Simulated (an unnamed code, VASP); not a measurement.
**Mg2Ge: VASP beside the unnamed code**

```
Mg Ge
1.0
     0.00000    3.20889    3.20889
     3.20889    0.00000    3.20889
     3.20889    3.20889    0.00000
Mg Ge
2 1
Direct
  0.25000 0.25000 0.25000
  0.75000 0.75000 0.75000
  0.00000 0.00000 0.00000
```

The cell was built by a generator and needn't be a form met in nature.

Alike in both runs: functional PBE; k mesh 5 × 5 × 5; no spin polarisation.

The unnamed code relaxed the structure, and its values are those at the end. VASP's run is a single point on that final structure, the one shown.

|  | VASP | unnamed code |
| --- | --- | --- |
| version | VASP 6.6.1 | unnamed code |
| potentials or method | VASP PAW PBE potentials, release 64 (Mg, Ge_d) | PAW plane waves |
| plane-wave cutoff (eV) | 520 | 420 |
| occupations | methfessel-paxton of order 1, width 0.0105 eV | cold, width 0.0105 eV |
| valence electrons in the cell | 18 | 34 |

The unnamed code gave:

| Item | Value |
| --- | --- |
| gap on the k mesh at the Fermi level (eV) | 0.41 |
| pressure (GPa) | 0.0 |

Task: Which values does VASP return?

Result: gap on the k mesh at the Fermi level (eV): 0.41; pressure (GPa): -0.2.

The two sets of potentials don't hold the same shells in valence.

Caveats: an odd mesh through Γ misses points on the zone boundary, where band edges often lie.

Time and hardware:

|  | VASP | unnamed code |
| --- | --- | --- |
| wall time | not given | 3.8 s |
| run on | 1 core | 1 thread |
| processor | Intel Xeon 6975P-C (Granite Rapids) | Arm Neoverse V2 |
| launch command | `mpirun -np 1 vasp_std > vasp.out` | `dft run input.yaml --threads 1 --pin off --max-ram 2560MiB --backend cpu --events-out ev --progress --plain --runs-dir out` |

Each run was timed once on a shared host, so it is rough. The unnamed code's time covers its whole relaxation, of 4 steps. The unnamed code was a development build. These times show the scale of the cost.
